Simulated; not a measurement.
# ScTe (NiAs-type structure)

Computed with an electronic-structure code (plane waves, PAW, 420 eV cutoff): PBE, scalar-relativistic, no spin polarisation, 10×10×6 k-mesh, Gaussian smearing of 0.05 eV; PAW files: the program's generated set soft_2.

```cif
data_structure
_symmetry_space_group_name_H-M 'P 1'
_symmetry_Int_Tables_number 1
_cell_length_a 4.1565
_cell_length_b 4.1565
_cell_length_c 6.8964
_cell_angle_alpha 90.000
_cell_angle_beta 90.000
_cell_angle_gamma 120.000
_cell_volume 103.18
loop_
_atom_site_label
_atom_site_type_symbol
_atom_site_fract_x
_atom_site_fract_y
_atom_site_fract_z
_atom_site_occupancy
Sc1 Sc 0.00000 0.00000 0.00000 1
Sc2 Sc 0.00000 0.00000 0.50000 1
Te1 Te 0.33333 0.66667 0.25000 1
Te2 Te 0.66667 0.33333 0.75000 1
```

The compound is reported in the structure type of the start.

The cell is relaxed to zero pressure at this level.

Path: Γ–M–K–Γ–A–L–H–A | L–M | H–K, with Γ = (0.000, 0.000, 0.000), M = (0.500, 0.000, 0.000), K = (0.333, 0.333, 0.000), A = (0.000, 0.000, 0.500), L = (0.500, 0.000, 0.500), H = (0.333, 0.333, 0.500) in reciprocal vectors of the calculation's cell.

Levels between -5 and 3 eV from the Fermi level at the path's named points:
| point | below E_F (eV) | above E_F (eV) |
| --- | --- | --- |
| Γ | -3.46 -3.46 -1.74 -1.59 -1.59 -0.98 | 0.03 0.03 0.11 0.11 1.52 1.52 2.22 2.30 2.65 |
| M | -4.77 -4.23 -4.12 -3.51 -3.12 -1.25 | 0.41 1.08 1.21 1.22 1.64 1.75 2.18 2.70 |
| K | -4.86 -4.86 -4.04 -4.04 -3.79 | 0.33 0.78 0.78 0.96 0.96 1.04 2.02 2.02 2.39 2.39 |
| A | -4.53 -4.53 -2.81 -2.81 -2.81 -2.81 | 0.44 0.44 0.50 0.50 0.50 0.50 2.25 2.25 2.25 2.25 |
| L | -3.59 -3.59 -3.32 -3.32 -0.37 -0.37 | 1.33 1.33 1.49 1.49 1.94 1.94 2.09 2.09 2.98 2.98 |
| H | -4.80 -4.80 -3.53 -3.53 | 0.26 0.26 0.89 0.89 1.55 1.55 1.59 1.59 |

**Question.** By these bands, is it a metal or an insulator, and if it has a gap, where are the band edges on this path?

**Answer.** A metal: bands cross the Fermi level.

A formal count (Sc³⁺, Te²⁻) leaves 1 electron a formula unit beyond the anions' closed shells. It goes into the bands above the anion p states, which fits the metal found.

No spin–orbit coupling, a notable omission for heavy elements.

Time and hardware: the PBE single point behind this (4 atoms in its input) took 33 s of wall time on 2 threads of Arm Neoverse V2, with a peak memory of 0.62 GiB. The command was `dft run input.yaml --threads 2 --pin off --max-ram 2662MiB --backend cpu --events-out ev --progress --plain --runs-dir out`. The host was shared, and the program was a development build.
